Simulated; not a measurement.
All numbers below come from DFT PBE, scalar-relativistic, plane waves, PAW. All cells share a 420 eV cutoff and Γ-centred k meshes spaced about 0.3 Å⁻¹ or finer (0.25 for metals, 2π included). No spin polarisation.

Temperature and zero-point effects are left out.

Compare these two cells of ZrTa₃N₄, each relaxed at this level.

A.

```
CELL_PARAMETERS angstrom
3.14926 0.00000 0.00000
0.00000 4.44483 0.00000
0.00000 0.00000 6.32296
ATOMIC_POSITIONS crystal
Zr 0.00000 0.00000 0.00000
Ta 0.50000 0.50000 0.25067
Ta 0.00000 0.00000 0.50000
Ta 0.50000 0.50000 0.74933
N 0.00000 0.50000 0.50000
N 0.50000 0.00000 0.74190
N 0.00000 0.50000 0.00000
N 0.50000 0.00000 0.25810
```

B.

```
CELL_PARAMETERS angstrom
2.97724 0.00000 0.00000
-1.48862 2.57837 0.00000
0.00000 0.00000 11.74953
ATOMIC_POSITIONS crystal
Zr 0.00000 0.00000 0.00000
Ta 0.00000 0.00000 0.50000
Ta 0.00000 0.00000 0.74785
Ta 0.00000 0.00000 0.25215
N 0.66667 0.33333 0.62528
N 0.33333 0.66667 0.37472
N 0.66667 0.33333 0.86462
N 0.33333 0.66667 0.13538
```

Question: Which form is favoured at zero pressure, and by what margin per atom?

Answer: B is lower, by 29 meV/atom. A has Zr and Ta ordered on rock salt sites, space group Pmmm (No. 47), 11.1 Å³/atom and no gap on its mesh; B has space group P-3m1 (No. 164), 11.3 Å³/atom and no gap. In A, Zr has 6 N at 2.22–2.27 Å, 2 Zr at 3.15 Å and 10 Ta at 3.15–3.16 Å; around Ta on a site of symmetry mm2 lie 6 N at 2.22–2.23 Å, 8 Ta at 3.15–3.17 Å and 4 Zr at 3.15 Å; around N on a site of symmetry mmm lie 6 Ta at 2.22–2.23 Å; 3 more sites not described. In B, Zr has 6 N at 2.34 Å, 2 Ta at 2.96 Å and 6 Zr at 2.98 Å; around Ta on a site of symmetry -3m lie 6 N at 2.26 Å and 8 Ta at 2.91–2.98 Å; N on its first site has 6 Ta at 2.24–2.26 Å; 2 more sites not described. Both come from trial cells of a structure search, whose lowest cell (P-6m2, 11.2 Å³/atom) lies 83 meV/atom below the lower of the two.

The k mesh leaves some 4 meV/atom of noise in the energy of each metallic cell. These runs have no spin–orbit coupling, which can matter for Ta. Trial moments fell under 0.15 μB along the way in Pmmm and P-3m1; another start might hold them. Cells relaxed within their symmetry can be saddle points. Some structure types and database cells were kept out of the candidates from the start, so a known form may be missing.

Wall times with 8 atoms in the input, where recorded: PBE single point (4 runs), 12 to 28 s each; PBE cell relaxation (3 runs), 96 s to 4 min each. They ran on one thread of Intel Xeon Platinum 8259CL (Skylake/Cascade Lake). Launch command: `dft run input.yaml --threads 1 --pin off --max-ram 2560MiB --backend cpu --events-out ev --progress --plain --runs-dir out`. This isn't a like-for-like benchmark. The hosts were shared, so the times are rough. The program was a development build.
